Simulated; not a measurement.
The calculation used DFT PBE, scalar-relativistic, plane waves, PAW. Settings: cutoff 420 eV, Γ-centred meshes spaced at most about 0.3 Å⁻¹, and about 0.25 Å⁻¹ or finer for metals (2π included), Gaussian smearing. No spin polarisation.

These are static total energies at zero pressure.

Two relaxed structures of Si₅Sn:

A.

```
Si Sn
1.0
     3.64535    0.00000    0.00000
    -1.82268    3.15697    0.00000
     0.00000    0.00000    9.60529
Si Sn
5 1
Direct
  0.00000 0.00000 0.00000
  0.33333 0.66667 0.84005
  0.66667 0.33333 0.71055
  0.33333 0.66667 0.28945
  0.66667 0.33333 0.15995
  0.00000 0.00000 0.50000
```

B.

```
Si Sn
1.0
     3.56520    0.00000    0.00000
    -1.78260    3.08756    0.00000
     0.00000    0.00000   10.17680
Si Sn
5 1
Cartesian
  0.0000 0.0000 6.7063
  0.0000 0.0000 3.4705
  0.0000 2.0584 7.9965
  0.0000 2.0584 2.1803
  0.0000 2.0584 5.0884
  0.0000 0.0000 0.0000
```

Problem. Which would you expect to be lower, and how large is the difference?

Solution. A is lower, by 47 meV/atom. A has space group P-3m1 (No. 164), 18.4 Å³/atom and no gap on its mesh; B has space group P-6m2 (No. 187), 18.7 Å³/atom and no gap. Counting Si atoms around Sn (those within 1.25 times the shortest such distance or 1.15 times the sum of covalent radii; a plus sign parts nearer from farther groups; the shortest distance is added where it is long for a bond), A has Sn 6 and B has Sn 6+2 from 3.0 Å. Even the lower one lies +0.33 eV/atom against the reference forms of the elements (uncorrected), so neither is stable at this level. In A, Si on a site of symmetry -3m has 6 Si at 2.61 Å; around Si on a site of symmetry 3m lie 3 Si at 2.44 Å and 3 Si at 2.61 Å; Sn is surrounded by 6 Si at 2.92 Å; 1 more site not described. In B, Si on a site of symmetry 3m has 3 Si at 2.43 Å, 3 Si at 2.62 Å, 1 Si at 3.24 Å and 1 Sn at 3.47 Å; around Si on a second site of symmetry 3m lie 3 Si at 2.43 Å, 1 Si at 2.91 Å and 3 Sn at 3.00 Å; Sn has 6 Si at 3.00 Å, 2 Si at 3.47 Å and 6 Sn at 3.57 Å; 1 more site not described. Both come from invented guesses.

Cells relaxed within their symmetry can be saddle points.
